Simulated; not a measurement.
Energy ranking of B2Ru3 structures

These are results of DFT PBE, scalar-relativistic, plane waves, PAW, not measurements. Settings: cutoff 420 eV, Γ-centred meshes spaced at most about 0.3 Å⁻¹, and about 0.25 Å⁻¹ or finer for metals (2π included), Gaussian smearing. Cells run with spin keep no moment; the others have no spin polarisation.

The zero of energy is the elements' standard structures at the same level; no fitted shifts are applied.

Temperature and zero-point effects are left out. Only the structures computed here compete, so a lower one can exist.

Invented guesses were relaxed alike, and ends that match in structure were merged. ΔE counts from the first row. Coordination counts B atoms around Ru (those within 1.25 times the shortest such distance or 1.15 times the sum of covalent radii, 1.27 where that leaves under three; a plus sign parts nearer from farther groups; the shortest distance is added where it exceeds 1.18 times the sum of covalent radii; a slash parts the counts of unlike sites). The ends were matched against large subsets of the Crystallography Open Database and the Materials Project, so a missing match doesn't prove that a structure is unreported.

| # | reached from | type and space group | atoms | Å³/atom | coordination | ΔE (meV/atom) | gap on mesh (eV) | in databases |
| --- | --- | --- | --- | --- | --- | --- | --- | --- |
| 1 | Ga3Ni2 type (P-3m1) | P-3m1 (No. 164) | 5 | 11.1 | Ru 3/6 | 0 | 0.00 | no match |
| 2 | Mg3As2 type (Pn-3m) | Pn-3m (No. 224) | 10 | 13.3 | Ru 4 | 480 | 0.00 | no match |
| 3 | random cell | P4/mmm (No. 123) | 5 | 13.3 | Ru 2/4 | 603 | 0.00 | no match |
| 4 | random cell | P4/mmm (No. 123) | 5 | 13.3 | Ru 4/8+8 from 3.4 Å | 994 | 0.00 | no match |

The lowest: Space group P-3m1 (No. 164), trigonal, a = 2.914 Å, c = 7.541 Å. B is surrounded by 6 Ru at 2.12–2.20 Å; Ru on a site of symmetry 3m has 3 B at 2.12 Å; Ru on a site of symmetry -3m has 6 B at 2.20 Å. Its energy over the elements is 0.00 eV/atom. The formation energy is too near zero to say whether this cell lies below the elements. An observed structure of this formula, if there is one, may be missing.

```yaml
crystal:
  lattice:
    - [2.91364, 0.00000, 0.00000]
    - [-1.45682, 2.52329, 0.00000]
    - [0.00000, 0.00000, 7.54138]
  atoms:
    - { symbol: B, position: [0.66667, 0.33333, 0.81159] }
    - { symbol: B, position: [0.33333, 0.66667, 0.18841] }
    - { symbol: Ru, position: [0.66667, 0.33333, 0.35849] }
    - { symbol: Ru, position: [0.33333, 0.66667, 0.64151] }
    - { symbol: Ru, position: [0.00000, 0.00000, 0.00000] }
```

The second: Space group Pn-3m (No. 224), cubic, a = 5.100 Å. B is surrounded by 6 Ru at 2.21 Å; Ru has 4 B at 2.21 Å and 4 Ru at 2.55 Å. Counting B atoms around Ru, the first has Ru 3/6 and the second has Ru 4. Shaken at random and relaxed again, row 1 came back. Cells without such a test can be saddle points. Some structure types and database cells were kept out of the candidates from the start, so a known form may be missing.
